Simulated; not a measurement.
Method: DFT PBE, scalar-relativistic, plane waves, PAW. All cells share a 420 eV cutoff and Γ-centred k meshes spaced at most about 0.3 Å⁻¹ (about 0.25 or finer for metals, 2π included). No spin polarisation.

All energies are static (0 K, no zero-point motion).

Question: Which of these relaxed structures of BiO₃ is the lowest in energy?
A.

```
Bi O
1.0
     4.19537    0.00000    0.00000
     0.00000    4.19537    0.00000
     0.00000    0.00000    4.19537
Bi O
1 3
Direct
  0.00000 0.00000 0.00000
  0.50000 0.00000 0.00000
  0.00000 0.50000 0.00000
  0.00000 0.00000 0.50000
```

B.

```
Bi O
1.0
     3.64407    0.00000    0.00000
     0.00000    3.64407    0.00000
     0.00000    0.00000    4.30839
Bi O
1 3
Direct
  0.50000 0.50000 0.50000
  0.00000 0.00000 0.67412
  0.00000 0.00000 0.32588
  0.50000 0.50000 0.00000
```

Answer: A. The other, B, lies 107 meV/atom higher. Forms: A ReO3 type, Pm-3m; B P4/mmm. Counting O atoms around Bi (those within 1.25 times the shortest such distance or 1.15 times the sum of covalent radii; a plus sign parts nearer from farther groups): A has Bi 6; B has Bi 2+8. B holds O–O pairs (shortest 1.50 Å, as in peroxide); in A the shortest O–O distance is 2.97 Å. Both come from invented guesses.

These runs have no spin–orbit coupling, which can matter for Bi. In Pm-3m, P4/mmm an odd number of electrons in the primitive cell allows no gap without spin; a larger cell or a magnetic state could open one. A magnetic state wasn't ruled out in cells without spin, among them Pm-3m, P4/mmm. Cells relaxed within their symmetry can be saddle points. Some types were kept out of the candidates beforehand, so the set may lack a known form.
